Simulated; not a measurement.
## Calculated with an electronic-structure code: VO2, relaxation

Run with:

```bash
dft run input.yaml --threads 2 --pin off --max-ram 4096MiB --backend cpu --events-out ev --progress --plain --runs-dir out
```

Input:

```yaml
crystal:
  lattice:
    - [4.5342361, 0.0, 0.0]
    - [0.0, 4.5342361, 0.0]
    - [0.0, 0.0, 2.98058771]
  atoms:
    - { symbol: V, position: [0.0, 0.0, 0.0], spin: 1.0 }
    - { symbol: V, position: [0.5, 0.5, 0.5], spin: 1.0 }
    - { symbol: O, position: [0.304, 0.304, 0.0] }
    - { symbol: O, position: [0.696, 0.696, 0.0] }
    - { symbol: O, position: [0.804, 0.196, 0.5] }
    - { symbol: O, position: [0.196, 0.804, 0.5] }
kpoints:
  mp_grid: { grid: [5, 5, 8], shift: [0, 0, 0] }
magnetization:
  spin_polarized: true
scf:
  occupations: { method: gaussian, width: 0.0205 }
  lower_state_search: "off"
hamiltonian:
  pseudopotentials: { kind: paw }
  xc: r2scan
basis:
  ecutwfc: 500
  fft_grid_basis: typed
relax:
  max_steps: 40
  f_tol: 0.03
output:
  forces: true
  stress: true
  eigenvalues: true
  bader: true
  populations: true
  elf: true
  write_potential: true
  volumetric_format: npy
  dos:
    e_range: [-12, 8]
    de: 0.05
    projected: { site_lists: { O: [O], V: [V] } }
  write_density: true
checkpoint:
  read: saved_state
```

Origin of the cell: a known structure type with other elements, at an estimated volume, so it need not be a known compound.

The saved state is a converged single point of the same cell, with its larger moments on V1 up, V2 up.

Output (shortened):

```
Warning: output.stress: scf.convergence.dr2_threshold = 1e-7 eV (the SCF's general default) is looser than the 6e-10 eV advised for a printed stress (1e-10 eV for each atom of the cell: 6). W […]
Pseudopotentials: kind: paw
Pseudopotential: V, paw, valence charge 13, recommended cutoff 500 eV (meta_gga), V.paw
Pseudopotential: O, paw, valence charge 6, recommended cutoff 500 eV (meta_gga), O.paw
Functional definition: r2SCAN
  exchange = r2scan_x(k0 = k0, k1 = k1, a1 = a1)
  correlation = r2scan_c
Crystal: 6 atoms, lattice volume = 61.279 Å³
Basis set: ecut = 500 eV, 1575 PW (Γ), exchange–correlation on 144×144×96 points (64 copies of the dense FFT grid, shifted against one another)
Bands: 32, of which v1, the nominal top of the filled ones, is band 25 counted from 1 (24 counted from 0)
Symmetry: 16 space group operations
[… 11 lines left out …]
Starting moments: Σ|m| = 2 μB on 2 of 6 sites; this step starts from the density that it was given
Functional: x = r2scan, c = r2scan; τ floored in thin density (d = 2e-4 eV/Å³)
SCF iter   1: F=-8113.582726 eV  HF=-8113.492339 eV  Δρ=4.27e-3  dr2=1.90e-3  dr2_τ=1.90e-3  dr2_m=1.59e-3  M=2.000 μB ∫|m|=2.787 μB
SCF iter   2: F=-8113.585574 eV  HF=-8113.569273 eV  Δρ=3.09e-3  dr2=9.84e-4  dr2_τ=9.04e-4  dr2_m=8.23e-4  M=2.000 μB ∫|m|=2.785 μB  κ⁻¹=1.0e0(r=1)
SCF iter   3: F=-8113.586145 eV  HF=-8113.581827 eV  Δρ=1.34e-3  dr2=1.11e-4  dr2_τ=1.69e-4  dr2_m=4.03e-4  M=2.000 μB ∫|m|=2.784 μB  κ⁻¹=2.1e-1(r=2)
SCF iter   4: F=-8113.586283 eV  HF=-8113.584515 eV  Δρ=6.11e-4  dr2=3.53e-6  dr2_τ=4.71e-5  dr2_m=2.01e-4  M=2.000 μB ∫|m|=2.784 μB  κ⁻¹=4.2e-3(r=3)
SCF iter   5: F=-8113.586323 eV  HF=-8113.585427 eV  Δρ=4.38e-4  dr2=1.56e-6  dr2_τ=2.36e-5  dr2_m=1.03e-4  M=2.000 μB ∫|m|=2.784 μB
SCF iter   6: F=-8113.586366 eV  HF=-8113.586336 eV  Δρ=9.52e-5  dr2=1.67e-6  dr2_τ=7.77e-7  dr2_m=2.86e-6  M=2.000 μB ∫|m|=2.785 μB  κ⁻¹=1.0e0(r=1)
SCF iter   7: F=-8113.586368 eV  HF=-8113.586362 eV  Δρ=5.58e-5  dr2=1.36e-6  dr2_τ=5.01e-8  dr2_m=9.25e-8  M=2.000 μB ∫|m|=2.785 μB  κ⁻¹=2.9e-3(r=2)
SCF iter   8: F=-8113.586370 eV  HF=-8113.586366 eV  Δρ=4.25e-5  dr2=9.48e-7  dr2_τ=2.58e-8  dr2_m=2.11e-8  M=2.000 μB ∫|m|=2.786 μB  κ⁻¹=3.9e-4(r=3)
SCF iter   9: F=-8113.586371 eV  HF=-8113.586371 eV  Δρ=1.72e-5  dr2=1.70e-7  dr2_τ=5.62e-9  dr2_m=3.53e-9  M=2.000 μB ∫|m|=2.786 μB  κ⁻¹=1.5e-4(r=4)
SCF iter  10: F=-8113.586371 eV  HF=-8113.586371 eV  Δρ=9.59e-6  dr2=4.48e-8  dr2_τ=3.81e-9  dr2_m=5.27e-10  M=2.000 μB ∫|m|=2.786 μB  κ⁻¹=8.6e-5(r=5)
SCF iter  11: F=-8113.586371 eV  HF=-8113.586371 eV  Δρ=4.28e-6  dr2=9.00e-9  dr2_τ=4.32e-10  dr2_m=2.55e-10  M=2.000 μB ∫|m|=2.786 μB
relax step   1: F+E_penalty+E_count = -8113.586371 eV  Δ(F+E_penalty+E_count) = +0.000e0 eV  max|allowed force component| = 6.161e-2 eV/Å  Δτ_max = 0.0000 Å  (11 SCF iters, accepted)
relax step   2: F+E_penalty+E_count = -8113.586892 eV  Δ(F+E_penalty+E_count) = -5.206e-4 eV  max|allowed force component| = 4.705e-2 eV/Å  Δτ_max = 0.0017 Å  (7 SCF iters, accepted)
relax step   3: F+E_penalty+E_count = -8113.587364 eV  Δ(F+E_penalty+E_count) = -4.720e-4 eV  max|allowed force component| = 1.883e-2 eV/Å  Δτ_max = 0.0054 Å  (8 SCF iters, accepted)
SCF 4 converged in 2 iterations: F = -8113.587364 eV  dr2 = 3.73e-8
SCF converged after 2 iterations
Stability not checked: this state was not tested for a lower state beside it, because the mixer in use, unlike msr1, does not test its closes by its own steps (another_mixer; see scf.mixing.algorithm and scf.lower_state_search)
Magnetization: 2.0000 μB (26.0000 up, 24.0000 down)
Absolute magnetization: 2.7843 μB (∫|ρ↑−ρ↓|, with the PAW one-centre terms)
Spin contamination: 0.0846 ħ² per cell (⟨S²⟩ above its minimum at these occupations)
Per-site moments (μB) at R_I (Å): [(0.928005, 0.802279), (0.928005, 0.802279), (-0.090883, 0.802279), (-0.090883, 0.802279), (-0.090883, 0.802279), (-0.090883, 0.802279)]
Free energy (F): -8113.587364 eV
Harris-Foulkes:  -8113.587364 eV  (|F-HF|=1.08e-8)
Internal energy: -8113.587048 eV  (E = F + TS)
E sigma→0 (E₀):  -8113.587206 eV
Entropy (-TS):   -0.000315 eV (-0.053 meV/atom)
Fermi energy:    10.041155 eV
--- Per-component energies (eV) ---
  E_band       = -521.778841
  E_kinetic    = 1368.445446
  E_local      = -3605.202246  (includes V_loc(G=0)·N_el)
  E_nonlocal   = 88.933710
  E_hartree    = 1453.653804
  E_xc         = -545.563695
  E_vxc        = -788.835446  (∫ρ·V_xc dr)
  E_paw        = -2874.974214  (= ΣΔE_a)
  E_vpaw       = -543.852040  (= ΣTr[D̂ρ^β])
  E_aug_tail   = 0.004765  (compensation charges beyond the density's cutoff)
  E_vtau       = 51.425791  (kinetic-family band-sum trace: ∫τ·v_τ [+ j·A + Jᵃ·Aᵃ] dr)
  E_ewald      = -3998.225293
  E_core_change = -0.659325  (= ΣΔE_core)
  E_smearing   = -0.000315  (= −TS)
  Σ components = -8113.587364   (vs F -8113.587364, Δ=0.00e0)
--- Forces (eV/Å), atoms counted from 1 ---
  atom   1  V      0.000000    -0.000000     0.000000
  atom   2  V      0.000000     0.000000     0.000000
  atom   3  O     -0.018839    -0.018839     0.000000
  atom   4  O      0.018839     0.018839     0.000000
  atom   5  O     -0.018839     0.018839     0.000000
  atom   6  O      0.018839    -0.018839     0.000000
  max |Σ_I F_I| component: 1.04e-17 eV/Å
--- Stress (GPa, compression-positive) ---
       -6.298974       0.000000       0.000000
        0.000000      -6.298974       0.000000
        0.000000       0.000000     -21.999671
  P = ⅓ Tr σ = -11.5325 GPa (-115.325 kbar)
--- Relaxed structure (3 steps of the walk, 3 accepted, 0 SCFs on fresh bases) ---
  F+E_penalty+E_count = -8113.587364 eV   max|allowed force component| = 1.883e-2 eV/Å
  atoms:
    - { symbol: V, position: [0.0, 0.0, 0.0] }
    - { symbol: V, position: [0.5, 0.5, 0.500000] }
    - { symbol: O, position: [0.305112, 0.305112, 0.0] }
    - { symbol: O, position: [0.694888, 0.694888, 0.0] }
    - { symbol: O, position: [0.805112, 0.194888, 0.500000] }
    - { symbol: O, position: [0.194888, 0.805112, 0.500000] }
--- Löwdin populations: 6 sites ---
  site symbol       q [e]    m [muB]
     0      V     11.5282     1.2172
     1      V     11.5282     1.2172
     2      O      6.6935    -0.1135
     3      O      6.6935    -0.1135
     4      O      6.6935    -0.1135
     5      O      6.6935    -0.1135
  spilling = 0.003388 (of n_electrons = 50.000000)
--- Bader charges: 6 sites ---
  site symbol  charge [e]  shift [e]    m [muB]
     0      V      2.2115     0.0023     1.1117
     1      V      2.2115     0.0023     1.1117
     2      O     -1.1057     0.0011    -0.0559
     3      O     -1.1057     0.0011    -0.0559
     4      O     -1.1057     0.0011    -0.0559
     5      O     -1.1057     0.0011    -0.0559
  estimated error of the sums over rays = 6.0e-4 e
```

The starting structure.

Space group P4_2/mnm (No. 136); the run's cell has a = 4.534 Å, b = 4.534 Å, c = 2.981 Å, α = 90.00°, β = 90.00°, γ = 90.00°. Shortest distances: O–V 1.95 Å, O–O 2.51 Å, V–V 2.98 Å.

The relaxed structure.

Space group P4_2/mnm (No. 136); the run's cell has a = 4.534 Å, b = 4.534 Å, c = 2.981 Å, α = 90.00°, β = 90.00°, γ = 90.00°. Shortest distances: O–V 1.94 Å, O–O 2.50 Å, V–V 2.98 Å.

| Quantity | Value |
| --- | --- |
| Free energy lowered by | 0.2 meV/atom |
| Final pressure | -11.53 GPa |
| Relaxation steps listed | 3 |
| Gap on the mesh | none (metal) |
| Site moments at the end (small spheres, which read low) | V1 +0.9, V2 +0.9 μB |
| Total moment | 2.00 μB |

Caveats: the SCF threshold is looser than advised for a stress; the relaxation held the start's symmetry, so the end may be a saddle point.

Time: 100 s on 2 threads of Intel(R) Xeon(R) Platinum 8175M CPU @ 2.50GHz (Skylake/Cascade Lake), on a shared host, peak memory 0.69 GiB, from a saved density.
